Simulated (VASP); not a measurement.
Rh:

```
Rh
1.0
     1.43653    0.82938    1.85503
    -1.43653    0.82938    1.85503
     0.00000   -1.65876    1.85503
Rh
1
Direct
  0.00000 0.00000 0.00000
```

The cell was built by a generator and needn't be a form met in nature.

```yaml
Program: VASP 6.6.1
Task: relaxation of cell and atoms
Functional: r2SCAN
Potentials_or_basis: VASP PAW PBE potentials, release 64 (Rh_pv)
Cutoff: 600 eV
k_mesh: 9 × 9 × 9
Occupations: gaussian, width 0.1 eV
Spin: no spin polarisation
```

At the start: pressure 31.4 GPa; volume 13.26 Å³/atom.

Task: Where does the relaxation end?

Result: Over 8 steps the energy falls by 652.6 meV/atom and the volume is 13.77 Å³/atom (+3.8 %); space group Fm-3m (No. 225, to 0.05 Å).

Step by step:
```tsv
step	energy change (eV)	largest force (eV/Å)	pressure (GPa)	volume (Å³)
1	0.0000	0.0000	31.38	13.26
2	0.1054	0.0000	-37.60	18.40
3	-0.4216	0.0000	-20.64	15.41
4	-0.4239	0.0000	-18.37	15.27
5	-0.5066	0.0000	15.94	13.27
6	-0.6440	0.0000	-6.08	14.10
7	-0.6347	0.0000	10.59	13.32
8	-0.6526	0.0000	0.17	13.77
```

Final structure:
```
Rh
1.0
     1.34453    0.77627    2.19895
    -1.34453    0.77627    2.19895
     0.00000   -1.55253    2.19895
Rh
1
Direct
  0.00000 0.00000 0.00000
```

Caveat: the PAW data sets were made with another functional, which shifts forces and pressure a little.

Time and hardware: the r2SCAN cell relaxation behind this took 3.8 min of wall time on one MPI rank of Intel Xeon Platinum 8488C (Sapphire Rapids). The command was `mpirun -np 1 vasp_std > vasp.out`. The host was shared, so the time is rough.
